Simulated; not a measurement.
Pressure against volume in Cd₃HgS₄

The cell was found from a structure generator's guess, not taken from experiment.

The calculation used DFT PBE, scalar-relativistic, plane waves, PAW. The final run on the 8-atom cell used 420 eV, a Γ-centred 6×6×6 mesh, 0.02 eV smearing and no spin polarisation.

```cif
data_structure
_symmetry_space_group_name_H-M 'P-43m'
_symmetry_Int_Tables_number 215
_cell_length_a 5.9422
_cell_length_b 5.9422
_cell_length_c 5.9422
_cell_angle_alpha 90.000
_cell_angle_beta 90.000
_cell_angle_gamma 90.000
_cell_volume 209.82
loop_
_atom_site_label
_atom_site_type_symbol
_atom_site_symmetry_multiplicity
_atom_site_Wyckoff_symbol
_atom_site_fract_x
_atom_site_fract_y
_atom_site_fract_z
_atom_site_occupancy
Cd1 Cd 3 d 0.00000 0.00000 0.50000 1
Hg1 Hg 1 b 0.50000 0.50000 0.50000 1
S1 S 4 e 0.75189 0.75189 0.75189 1
```

The cell was set to several volumes, with shape and atoms relaxed at each where symmetry leaves them free. Pressure is positive in compression, and energies count from the lowest row.

| row | V (Å³/atom) | P (GPa) | ΔE (meV/atom) | gap on mesh (eV) |
| --- | --- | --- | --- | --- |
| 1 | 23.080 | 9.07 | 79.1 | 0.85 |
| 2 | 23.867 | ? | ? | ? |
| 3 | 24.653 | 3.77 | 17.5 | 0.73 |
| 4 | 25.440 | 1.73 | 4.1 | 0.67 |
| 5 | 26.227 | 0.01 | 0.0 | 0.62 |
| 6 | 27.014 | -1.45 | 3.6 | 0.56 |
| 7 | 27.801 | -2.67 | 13.8 | 0.50 |
| 8 | 28.850 | -4.01 | 35.8 | 0.43 |

Question: Find B = −V·ΔP/ΔV from rows 4 and 6 and from rows 1 and 3, and from the two its slope B′ and its value B0 at zero pressure.

Answer: Rows 4 and 6 give −(25.440 + 27.014)/2 × (-1.45 − (1.73))/(27.014 − 25.440) = 53.0 GPa at a mean pressure of 0.14 GPa. Rows 1 and 3 give −(23.080 + 24.653)/2 × (3.77 − (9.07))/(24.653 − 23.080) = 80.4 GPa at a mean pressure of 6.42 GPa. So B′ = (80.4 − 53.0)/(6.42 − (0.14)) = 4.36 and B0 = 53.0 − 4.36 × (0.14) = 52.4 GPa. A third-order Birch–Murnaghan fit to all the energies gives B0 = 52.6 GPa and B′ = 4.7.

Question: Estimate the pressure and energy of row 2.

Answer: From row 5, V0 = 26.227 × (1 + (0.01)/52.4) = 26.232 Å³/atom. Murnaghan's form P = (B0/B′)·[(V0/V)^B′ − 1] gives (52.4/4.36) × [(26.232/23.867)^4.36 − 1] = 6.13 GPa; the computed pressure is 6.19 GPa, so the estimate is off by -0.06 GPa. The work of compression from row 3, with the mean of the two pressures, gives ΔE = 17.5 + (6.13 + 3.77)/2 × (24.653 − 23.867)/160.2 × 1000 = 41.8 meV/atom (1 eV/Å³ = 160.2 GPa); the computed value is 41.8 meV/atom.

Question: Fit the gap against pressure through the other rows and estimate it at the computed pressure of row 2.

Answer: Over the 7 rows the mean pressure is 0.9214 GPa and the mean gap is 0.623 eV. The sums of products of deviations are S_xx = 118.8 and S_xy = 3.738, so the slope is 3.738/118.8 = 0.03146 (r = 0.98, rms misfit 0.02 eV). At 6.19 GPa the line gives 0.623 + (0.03146) × (6.19 − 0.9214) = 0.79 eV. The computed value is 0.79 eV, so the line is off by 0.00 eV, no more than the largest miss among the fitted rows (0.04 eV).

Spin–orbit coupling, which can matter for Hg, is left out. Kohn–Sham gaps at this level usually fall short of measured ones. The missing spin–orbit coupling can work the other way here. All volumes keep the k mesh of the relaxed cell. A later test with randomly moved atoms came back to the same energy, though modes that don't fit the test's cell weren't probed.

Wall time of the runs with 8 atoms in the input, where recorded: PBE relaxation (7 runs), 33 to 54 s each; PBE cell relaxation, 71 s. They ran on one thread of Intel Xeon Platinum 8259CL (Skylake/Cascade Lake). Launch command: `dft run input.yaml --threads 1 --pin off --max-ram 2560MiB --backend cpu --events-out ev --progress --plain --runs-dir out`. The times give a sense of scale, and aren't a controlled comparison. The hosts were shared, so the times are rough. The program was a development build.
